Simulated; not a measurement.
# TlCrS2: the cost of one run

Program: an electronic-structure code. Level of theory: DFT PBE+D3(BJ), scalar-relativistic, plane waves, PAW. These are calculated values, not measurements.

**1. Starting point**

It takes space group R3m (No. 160, trigonal). The conventional cell has a = 3.538 Å, b = 3.538 Å, c = 21.920 Å, α = 90.00°, β = 90.00°, γ = 120.00°. Cr (site symmetry 3m) is surrounded by 6 S at 2.39 Å. Tl (site symmetry 3m) has 6 S at 3.16 Å and 6 Tl at 3.54 Å as nearest neighbours. Around S (site symmetry 3m) lie 3 Cr at 2.39 Å and 3 Tl at 3.16 Å.

Coordinates:

```
Cr Tl S
1.0
     1.76900    1.02133    7.30667
    -1.76900    1.02133    7.30667
     0.00000   -2.04267    7.30667
Cr Tl S
1 1 2
Cartesian
  0.0000 0.0000 0.0000
  0.0000 0.0000 3.6541
  0.0000 0.0000 8.5488
  0.0000 0.0000 13.3712
```

Source of the structure: the Crystallography Open Database.

(A quick probe on a coarse mesh, which set the mesh and smearing, is not shown.)

**3. Relaxing cell and atoms**

Input file input.yaml:

```yaml
crystal:
  lattice:
    - [1.769, 1.0213326262, 7.3066666667]
    - [-1.769, 1.0213326262, 7.3066666667]
    - [0.0, -2.0426652524, 7.3066666667]
  atoms:
    - { symbol: Cr, position: [0.0, 0.0, 0.0], spin: 2.9 }
    - { symbol: Tl, position: [0.1667, 0.1667, 0.1667] }
    - { symbol: S, position: [0.39, 0.39, 0.39] }
    - { symbol: S, position: [0.61, 0.61, 0.61] }
basis:
  ecutwfc: 420
kpoints:
  mp_grid: { grid: [12, 12, 12] }
hamiltonian:
  xc: pbe
  dispersion: d3bj
scf:
  occupations: { method: gaussian, width: 0.1 }
output:
  forces: true
  stress: true
  eigenvalues: true
  populations: true
magnetization:
  spin_polarized: true
relax:
  adjacent_minimum: "off"
  f_tol: 0.02
  max_steps: 70
  cell: { stress_tol: 0.1 }
```

Started as:

```sh
$ dft run input.yaml --threads 2 --pin off --max-ram 5120MiB --backend cpu --events-out ev --progress --plain --runs-dir out
```

Q: Estimate wall time and peak memory on 2 threads of Intel Xeon Platinum 8488C (Sapphire Rapids), shared host.

About 8 min, with a peak of 0.88 GiB.
